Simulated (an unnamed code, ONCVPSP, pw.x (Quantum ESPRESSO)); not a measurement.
## hydrogen (H): does the ONCV potential hold in the solid?

```
Element                 : hydrogen
Generator               : ONCVPSP 4.0.1
Type                    : optimised norm-conserving Vanderbilt (ONCV)
Functional              : PBE
Relativity              : scalar-relativistic
Frozen core             : none
Valence charge          : 1
Reference configuration : 1s1
Partial waves           : 1s: rc 1.35 bohr, ncon 3, nbas 6, qcut 6.1 1/bohr, 2 projectors, debl 3.4 Ha; p scattering state at 0.11 Ha: rc 1.10 bohr, ncon 4, nbas 9, qcut 8.3 1/bohr, 2 projectors, debl 3.5 Ha
Local potential         : polynomial inside 0.90 bohr (lpopt 5, dvloc0 0 Ha)
Core correction         : none
```

Crystal test: bcc H in pw.x 7.5, no spin, 18³ k-points, Fermi–Dirac smearing 0.01 Ry, cutoffs 40/160 Ry. The reference is all-electron LAPW (unnamed code) with the same functional, mesh and smearing; V0 and B0 come from Birch–Murnaghan fits to the pressures at five volumes. Errors are pseudo minus all-electron; Δ is the rms difference of the E(V) curves that follow from these fits, minima aligned, over ±6 % about the mean V0. Mesh and smearing are coarse, so the numbers serve the comparison and aren't converged zero-temperature values; the lattice is a test structure that the element need not adopt.

```json
{"V (Å³/atom)": "2.881", "P all-electron (GPa)": "3.34", "P pseudo (GPa)": "2.64"}
{"V (Å³/atom)": "2.957", "P all-electron (GPa)": "0.38", "P pseudo (GPa)": "-0.25"}
{"V (Å³/atom)": "3.033", "P all-electron (GPa)": "-2.27", "P pseudo (GPa)": "-2.84"}
{"V (Å³/atom)": "3.109", "P all-electron (GPa)": "-4.64", "P pseudo (GPa)": "-5.17"}
{"V (Å³/atom)": "3.185", "P all-electron (GPa)": "-6.78", "P pseudo (GPa)": "-7.26"}
```

All-electron: a0 = 1.811 Å (V0 = 2.97 Å³/atom), B0 = 107.8 GPa.

Pseudopotential: mean pressure error (GPa): -0.58; a0 (Å): 1.807; a0 error (%): -0.20; B0 error (%): -0.2; Δ (meV/atom): 0.4.

Problem. At the middle volume, how do free energy and pressure move when the wave cutoff is lowered (ecutrho kept at four times it)?

Solution.

| cutoff (Ry) | shift of F (meV/atom) | shift of P (GPa) |
| --- | --- | --- |
| 18 | +89.2 | -10.49 |
| 24 | +23.9 | -4.19 |
| 32 | +1.8 | -0.62 |

Input at the middle volume:

```
&control
  calculation='scf', prefix='x', pseudo_dir='./', outdir='./tmp', tstress=.true., disk_io='none'
/
&system
  ibrav=0, nat=1, ntyp=1, ecutwfc=40, ecutrho=160, nbnd=7,
  occupations='smearing', smearing='fd', degauss=0.01
/
&electrons
  conv_thr=1e-09, mixing_beta=0.4, electron_maxstep=70
/
ATOMIC_SPECIES
H 1.0 H.UPF
CELL_PARAMETERS angstrom
  -0.91187954 0.91187954 0.91187954
  0.91187954 -0.91187954 0.91187954
  0.91187954 0.91187954 -0.91187954
ATOMIC_POSITIONS crystal
H 0.0000 0.0000 0.0000
K_POINTS automatic
18 18 18 0 0 0
```

```bash
pw.x < H.scf.in > H.scf.out
```

Lines of the output:

```
Message from routine setup:
     using ibrav=0 with symmetry is DISCOURAGED, use correct ibrav instead
     lattice parameter (alat)  =       2.9847  a.u.
     unit-cell volume          =      20.4677 (a.u.)^3
     number of electrons       =         1.00
     number of Kohn-Sham states=            7
     kinetic-energy cutoff     =      40.0000  Ry
     charge density cutoff     =     160.0000  Ry
     scf convergence threshold =      1.0E-09
     Exchange-correlation= PBE
     number of k points=   195  Fermi-Dirac smearing, width (Ry)=  0.0100
     iteration #  1     ecut=    40.00 Ry     beta= 0.40
     total energy              =      -1.07365448 Ry
     estimated scf accuracy    <       0.00000233 Ry
     iteration #  2     ecut=    40.00 Ry     beta= 0.40
     total energy              =      -1.07365561 Ry
     estimated scf accuracy    <       0.00000090 Ry
     iteration #  3     ecut=    40.00 Ry     beta= 0.40
     the Fermi energy is     3.5852 ev
!    total energy              =      -1.07365566 Ry
     estimated scf accuracy    <          2.4E-11 Ry
     smearing contrib. (-TS)   =      -0.00045157 Ry
     The total energy is F=E-TS. E is the sum of the following terms:
     one-electron contribution =       0.62615562 Ry
     hartree contribution      =       0.01683191 Ry
     xc contribution           =      -0.66024097 Ry
     ewald contribution        =      -1.05595065 Ry
     convergence has been achieved in   3 iterations
          total   stress  (Ry/bohr**3)                   (kbar)     P=      -28.44
     Message from routine punch:
     Nothing written, as per user request (disk_io='none')
```

The run at the middle volume (195 k-points, 3 iterations) took about 2 s on one core of a shared host (Intel(R) Xeon(R) Processor @ 2.60GHz, 24 threads, 32 GiB, load 19).
